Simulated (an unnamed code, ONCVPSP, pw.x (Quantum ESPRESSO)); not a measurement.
## From atom to crystal: ONCV potential for H

* Element: H (Z = 1)
* Generator: ONCVPSP 4.0.1
* Type: optimised norm-conserving Vanderbilt (ONCV)
* Functional: PBE
* Relativity: scalar-relativistic
* Frozen core: none
* Valence charge: 1
* Reference configuration: 1s1
* Partial waves: 1s: rc 1.30 bohr, ncon 4, nbas 7, qcut 5.9 1/bohr, 1 projector; p scattering state at 0.1 Ha: rc 1.80 bohr, ncon 4, nbas 7, qcut 4.9 1/bohr, 2 projectors, debl 1.2 Ha
* Local potential: polynomial inside 0.95 bohr (lpopt 5, dvloc0 2 Ha)
* Core correction: none

Atomic tests: cutoffs needed: 13 Ha and 19 Ha (the cutoffs (Ha) at which the residual kinetic energy of the hardest occupied pseudo-wave falls to 1 and 0.1 mHa per electron); ghost test: no bound ghost flagged; no localised positive-energy state flagged.

Crystal test: bcc H in pw.x 7.5, no spin, 18³ k-points, Fermi–Dirac smearing 0.01 Ry, cutoffs 45/180 Ry. The reference is all-electron LAPW (unnamed code) with the same functional, mesh and smearing; V0 and B0 come from Birch–Murnaghan fits to the pressures at five volumes. Errors are pseudo minus all-electron; Δ is the rms difference of the E(V) curves that follow from these fits, minima aligned, over ±6 % about the mean V0. Mesh and smearing are coarse, so the numbers serve the comparison and aren't converged zero-temperature values; the lattice is a test structure that the element need not adopt.

All-electron: a0 = 1.811 Å (V0 = 2.97 Å³/atom), B0 = 107.8 GPa.

Task: How far does the potential miss the all-electron equation of state?

Result: mean pressure error (GPa): +0.47; a0 (Å): 1.813; a0 error (%): +0.15; B0 error (%): -0.8; Δ (meV/atom): 0.3. The largest radius (1.80 bohr) exceeds half the bond length (1.49 bohr), so the spheres overlap, which is one possible source of error among others.

```
V (Å³/atom)  P all-electron (GPa)  P pseudo (GPa)
      2.881                  3.34            3.85
      2.957                  0.38            0.87
      3.033                 -2.27           -1.79
      3.109                 -4.64           -4.19
      3.185                 -6.78           -6.34
```

Task: At the middle volume, how do free energy and pressure move when the wave cutoff is lowered (ecutrho kept at four times it)?

Result:

| cutoff (Ry) | shift of F (meV/atom) | shift of P (GPa) |
| --- | --- | --- |
| 20 | +88.1 | -10.55 |
| 27 | +17.5 | -3.64 |
| 36 | +1.3 | -0.59 |

Input at the middle volume:

```
&control
  calculation='scf', prefix='x', pseudo_dir='./', outdir='./tmp', tstress=.true., disk_io='none'
/
&system
  ibrav=0, nat=1, ntyp=1, ecutwfc=45, ecutrho=180, nbnd=7,
  occupations='smearing', smearing='fd', degauss=0.01
/
&electrons
  conv_thr=1e-09, mixing_beta=0.4, electron_maxstep=70
/
ATOMIC_SPECIES
H 1.0 H.UPF
CELL_PARAMETERS angstrom
  -0.91187954 0.91187954 0.91187954
  0.91187954 -0.91187954 0.91187954
  0.91187954 0.91187954 -0.91187954
ATOMIC_POSITIONS crystal
H 0.0000 0.0000 0.0000
K_POINTS automatic
18 18 18 0 0 0
```

```bash
pw.x < H.scf.in > H.scf.out
```

Lines of the output:

```
Message from routine setup:
     using ibrav=0 with symmetry is DISCOURAGED, use correct ibrav instead
     lattice parameter (alat)  =       2.9847  a.u.
     unit-cell volume          =      20.4677 (a.u.)^3
     number of electrons       =         1.00
     number of Kohn-Sham states=            7
     kinetic-energy cutoff     =      45.0000  Ry
     charge density cutoff     =     180.0000  Ry
     scf convergence threshold =      1.0E-09
     Exchange-correlation= PBE
     number of k points=   195  Fermi-Dirac smearing, width (Ry)=  0.0100
     iteration #  1     ecut=    45.00 Ry     beta= 0.40
     total energy              =      -1.07314288 Ry
     estimated scf accuracy    <       0.00000115 Ry
     iteration #  2     ecut=    45.00 Ry     beta= 0.40
     total energy              =      -1.07314530 Ry
     estimated scf accuracy    <       0.00000044 Ry
     iteration #  3     ecut=    45.00 Ry     beta= 0.40
     the Fermi energy is     3.5990 ev
!    total energy              =      -1.07314536 Ry
     estimated scf accuracy    <          1.3E-10 Ry
     smearing contrib. (-TS)   =      -0.00045021 Ry
     The total energy is F=E-TS. E is the sum of the following terms:
     one-electron contribution =       0.62697013 Ry
     hartree contribution      =       0.01735354 Ry
     xc contribution           =      -0.66106825 Ry
     ewald contribution        =      -1.05595057 Ry
     convergence has been achieved in   3 iterations
          total   stress  (Ry/bohr**3)                   (kbar)     P=      -17.94
     Message from routine punch:
     Nothing written, as per user request (disk_io='none')
```

The run at the middle volume (195 k-points, 3 iterations) took about 2.1 s on one core of a shared host (Intel(R) Xeon(R) Platinum 8488C, 192 threads, 744 GiB, load 100).
